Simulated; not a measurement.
Here is an unrelaxed guess for KAgAuC₆N₆.

```cif
data_structure
_symmetry_space_group_name_H-M 'F-43m'
_symmetry_Int_Tables_number 216
_cell_length_a 10.3990
_cell_length_b 10.3990
_cell_length_c 10.3990
_cell_angle_alpha 90.000
_cell_angle_beta 90.000
_cell_angle_gamma 90.000
_cell_volume 1124.54
loop_
_atom_site_label
_atom_site_type_symbol
_atom_site_symmetry_multiplicity
_atom_site_Wyckoff_symbol
_atom_site_fract_x
_atom_site_fract_y
_atom_site_fract_z
_atom_site_occupancy
K1 K 4 c 0.25000 0.25000 0.25000 1
Ag1 Ag 4 a 0.00000 0.00000 0.00000 1
C1 C 24 f 0.19444 0.00000 0.00000 1
Au1 Au 4 b 0.50000 0.00000 0.00000 1
N1 N 24 f 0.30695 0.00000 0.00000 1
```

These are results of DFT PBE, scalar-relativistic, plane waves, PAW, not measurements. Cutoff 420 eV; k points 4×4×4 on the computed 15-atom cell (Γ-centred); Gaussian smearing, width 0.10 eV; no spin polarisation.

The zero of energy is the elements' standard structures at the same level (N₂ as a molecule); no fitted shifts are applied.

**Question.** How far from equilibrium is it?

**Answer.** The pressure is 17.8 GPa (it wants to expand), the largest force is 2.77 eV/Å, and the energy is +1.04 eV/atom against the elements. The shortest distance is 1.17 Å.

**Question.** How much does it gain on relaxing, and where does it end?

**Answer.** Relaxing gains about 0.28 eV/atom (the start's value is from the coarse mesh, so the gain is rough) in 13 ionic steps and ends at +0.76 eV/atom on the finer mesh. The symmetry stays F-43m (No. 216). The volume per atom grows by 29.8 %, from 18.7 to 24.3 Å³. The shortest distance stays 1.17 Å (C–N). Conventional cell: a = 11.343 Å. K has 12 N at 4.05 Å and 12 C at 4.06 Å (long against covalent radii, as for large ions); around Ag lie 6 C at 2.23 Å; C is surrounded by 1 N at 1.17 Å, 1 Ag at 2.23 Å, 4 C at 3.16 Å, 1 Au at 3.44 Å, 2 K at 4.06 Å and 8 N at 4.07–4.12 Å; around Au lie 6 N at 2.27 Å; around N lie 1 C at 1.17 Å, 1 Au at 2.27 Å, 4 N at 3.20 Å, 1 Ag at 3.41 Å and 2 K at 4.05 Å.

The last run used a 6×6×6 mesh for its 15-atom cell and Gaussian smearing of 0.10 eV. These runs have no spin–orbit coupling, which can matter for Au. The reference form of C is held partly by dispersion forces, which this level lacks. The relaxation can't lower the symmetry of the start. Symmetry constrained the relaxation, so the result can be a saddle point.

Wall time of the runs with 15 atoms in the input, where recorded: PBE single point (3 runs), 4.1 to 31 s each; PBE cell relaxation (2 runs), 36 to 57 s each. They ran on one thread of AMD EPYC 9R45 (Zen 5). Launch command: `dft run input.yaml --threads 1 --pin off --max-ram 2560MiB --backend cpu --events-out ev --progress --plain --runs-dir out`. The times give a sense of scale, and aren't a controlled comparison. The hosts were shared, so the times are rough. The program was a development build.
